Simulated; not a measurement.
## SbRu: pressure against volume ratio

Plane-wave density functional theory, PAW datasets, Gaussian smearing 0.05 eV: equation of state, the given cell scaled in volume with shape and atoms relaxed at each volume. The results are calculated, by an electronic-structure code.

The cell before it is scaled or strained (space group Fm-3m, No. 225):
```
CELL_PARAMETERS angstrom
0.00000 2.69230 2.69230
2.69230 0.00000 2.69230
2.69230 2.69230 0.00000
ATOMIC_POSITIONS crystal
Ru 0.50000 0.50000 0.50000
Sb 0.00000 0.00000 0.00000
```

Settings of every row: paw set soft_2; functional PBE; spin treatment none; moment partition spheres; spin axis none; wave cutoff 420 eV; k mesh 12x12x12; symmetry use detected.

Atom hubbard u: 0 on all atoms.

Limits: the cell comes from a prototype or a list of computed structures and needn't be the stable phase.

| row | volume ratio | V (Å³/atom) | pressure (GPa) | energy above given cell (meV per atom) |
| --- | --- | --- | --- | --- |
| 1 | 0.945 | 18.442 | 8.942 | 28.58 |
| 2 | 0.96 | 18.735 | 6.24 | 14.77 |
| 3 | 0.98 | 19.125 | 2.987 | 3.65 |
| 4 | 1 | 19.516 | ? | ? |
| 5 | 1.02 | 19.906 | -2.474 | 3 |
| 6 | 1.04 | 20.296 | -4.756 | 11.89 |
| 7 | 1.07 | 20.882 | -7.706 | 34.88 |
| 8 | 1.1 | 21.467 | -10.166 | 67.74 |

Question: what pressure should row 4 give?

Worked fit of pressure. Take u = (V_r/V)^(2/3) − 1 with V_r = 19.906 Å³ an atom, which is twice the finite (Eulerian) strain; such expansions in the strain, on which the Birch-Murnaghan equation of state is built, carry the rest volume and the bulk modulus. The shown rows have u = 0.05225, 0.04125, 0.02704, 0, -0.01285, -0.03141, -0.04908. Least squares give pressure = −2.4745 + 185.133 × u + 608.15 × u² + 588.1 × u³ GPa; a parabola predicts inner rows, each left out in turn, worse (root mean square 0.02 against 0.0025 GPa). The rows lie off it by -0.001, 0.002, -0.001, 0.000, -0.002, 0.002, -0.001. The pressure vanishes at u = 0.0128, or V = 19.53 Å³ an atom, and there the bulk modulus with shape and atoms relaxed is B = −V dP/dV = (2/3)(1 + u) dP/du = 136 GPa. The withheld row has u = 0.01328, so the fit gives −2.4745 + 185.133 × (0.01328) + 608.15 × (0.01328)² + 588.1 × (0.01328)³ = 0.093 GPa.

The calculation gave 0.096 GPa. The fit lies 0.003 GPa (3.1 % of the value, 0.016 % of the column's range) below it; its largest miss of a shown row is 0.002 GPa.

The other values of row 4: energy above given cell 0 meV per atom.

Cost: 8 of the runs behind this (PBE single point; inputs of 2 atoms) took 1.6 to 13 s of wall time each (median 1.7 s), on 2 threads of Arm Neoverse V1. Launch command: `dft run input.yaml --threads 2 --pin off --max-ram 2662MiB --backend cpu --events-out ev --progress --plain --runs-dir out`. The hosts were shared, and the program was a development build.
